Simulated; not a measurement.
# RuN, rocksalt type: relaxing cell and atoms

The start is RuN, rocksalt type, a structure type of another compound, with these elements put in. Where does it settle when we relax cell and atoms, and what is it like there?

Program: an electronic-structure code. Level of theory: DFT, PBE, collinear spin, plane waves, PAW. These are calculated values, not measurements.

### Step 1. The cell

It takes space group Fm-3m (No. 225, cubic). The conventional cell has a = 4.365 Å, b = 4.365 Å, c = 4.365 Å, α = 90.00°, β = 90.00°, γ = 90.00°. Ru (site symmetry m-3m) is surrounded by 6 N at 2.18 Å. N (site symmetry m-3m) has 6 Ru at 2.18 Å as nearest neighbours.

Coordinates:

```
Ru N
1.0
     4.36469    2.18235    2.18235
     2.18235    4.36469    2.18235
     2.18235    2.18235    4.36469
Ru N
2 2
Direct
  0.00000 0.00000 0.00000
  0.50000 0.50000 0.50000
  0.25000 0.25000 0.25000
  0.75000 0.75000 0.75000
```

It starts from an earlier solution of the starting cell (checkpoint.read).

### Step 2. The relaxation

File input.yaml:

```yaml
crystal:
  lattice:
    - [4.36469128, 2.18234564, 2.18234564]
    - [2.18234564, 4.36469128, 2.18234564]
    - [2.18234564, 2.18234564, 4.36469128]
  atoms:
    - { symbol: Ru, position: [0.0, 0.0, 0.0], spin: 5.0 }
    - { symbol: Ru, position: [0.5, 0.5, 0.5], spin: -5.0 }
    - { symbol: "N", position: [0.25, 0.25, 0.25] }
    - { symbol: "N", position: [0.75, 0.75, 0.75] }
kpoints:
  mp_grid: { grid: [7, 7, 7], shift: [0, 0, 0] }
magnetization:
  spin_polarized: true
scf:
  occupations: { method: gaussian, width: 0.011 }
  lower_state_search: "off"
hamiltonian:
  pseudopotentials: { kind: paw }
  xc: pbe
basis:
  ecutwfc: 420
  fft_grid_basis: typed
relax:
  max_steps: 60
  cell: { p_target: 0.0 }
  f_tol: 0.03
output:
  forces: true
  stress: true
  eigenvalues: true
  bader: true
  populations: true
  elf: true
  write_potential: true
  volumetric_format: npy
  dos:
    e_range: [-12, 8]
    de: 0.05
    projected: { site_lists: { "N": ["N"], Ru: [Ru] } }
checkpoint:
  read: saved_state
```

Command:

```
$ dft run input.yaml --threads 2 --pin off --max-ram 4096MiB --backend cpu --events-out ev --progress --plain --runs-dir out
```

Log (excerpt; [...] marks lines left out):

```text
Warning: checkpoint.read: basis.xc_grid differs: saved 1, current 2 (points along each axis for each point of the dense box; where the key is left out runs that use forces, runs that use the stress, dielectric runs by a finite field, finite-displacement phonons, runs of [...]
Warning: RAYON_NUM_THREADS=2 ignored (pool sized by the plan → 2); use --threads N
[...]
Pseudopotentials: kind: paw
Pseudopotential: Ru, paw, valence charge 16, recommended cutoff 420 eV (normal), Ru.paw
Pseudopotential: N, paw, valence charge 5, recommended cutoff 420 eV (normal), N.paw
Functional definition: PBE
[...]
Crystal: 4 atoms, lattice volume = 41.575 Å³
Basis set: ecut = 420 eV, 821 PW (Γ), exchange–correlation on 72×72×72 points (8 copies of the dense FFT grid, shifted against one another)
Bands: 32, of which v1, the nominal top of the filled ones, is band 21 counted from 1 (20 counted from 0)
Symmetry: 12 space group operations
Space group: R-3m (ITA 166), of the structure as read, at distance tolerance 3.5e-5 Å
Magnetic group: BNS 166.102 (UNI 1332), of the structure as read, at distance tolerance 3.5e-5 Å
k-points: 44 of 343
[...]
Starting moments: Σ|m| = 10 μB on 2 of 4 sites; this step starts from the density that it was given
[...]
the translation (0.5, 0.5, 0.5) carries every atom to within crystal.symmetry.tolerance of an atom of its element with the starting moment reversed, but both spin channels are solved: the run starts from a saved state that isn't shown to keep it, or this solve from the single point that [...]
SCF iter   1: F=—  HF=-12521.453945 eV  |F-HF|=—  |Δ(HF+E_count)|=         —  Δρ=1.60e-2 (↑1.60e-2 ↓7.06e-3)  dr2=1.47e-2  dr2_m=1.19e-2  M=2.162 μB ∫|m|=2.166 μB  β_m=1.00  ethr=3.50e-5  ⟨swp⟩=2.5  Hψ=17624  notcnv=0
[...]
spin=Collinear: Kerker preconditioning applied to the charge; magnetization (m = ρ↑ − ρ↓) channel mixes plain (no charge-response kernel on spin).
[...]
spin-set hold released at iteration 9 (site moments contracting): the magnetisation degrees of freedom join the quasi-Newton model from the next iteration; the mixer history was flushed
[...]
WARN: the starting moments were not kept: 1 of 2 ended reversed and 1 kept their direction, counting a site from 0.1 of the cell's largest site moment. The largest reversed, site 1 (counted from 0, in the order of the report's site_moments_mub), started with -5.0 μB and closes at +8.5e-1 [...]
relax step   1: F+E_penalty+E_count = -12521.64928741 eV  Δ(F+E_penalty+E_count) = +0.000e0 eV  max|allowed force component| = 1.265e-6 eV/Å  Δτ_max = 0.0000 Å  P = -8.725 GPa  Ω = 41.575 Å³  (18 SCF iters, dr2 threshold 1.00e-7 eV, accepted)
[...]
the translation (0.5, 0.5, 0.5) carries every atom to within crystal.symmetry.tolerance of an atom of its element with the starting moment reversed, but both spin channels are solved: the run starts from a saved state that isn't shown to keep it, or this solve from the single point that [...]
spin=Collinear: Kerker preconditioning applied to the charge; magnetization (m = ρ↑ − ρ↓) channel mixes plain (no charge-response kernel on spin).
[...]
SCF iter  14: F=-12521.694889 eV  HF=-12521.694889 eV  |F-HF|=2.05e-9  |Δ(HF+E_count)|=   6.60e-9  Δρ=6.99e-6 (↑4.95e-6 ↓6.99e-6)  dr2=4.64e-9  dr2_m=9.90e-9  M=1.947 μB ∫|m|=1.952 μB  β_m=1.00  ethr=2.85e-10  ⟨swp⟩=5.2  Hψ=12915  notcnv=0
```

[end of part 1 of 2]

Run time: the run behind this (4 atoms in its input) took 67 s of wall time on 2 threads of Arm Neoverse V2, with a peak memory of 0.42 GiB. The host was shared with other jobs. The program was a development build.
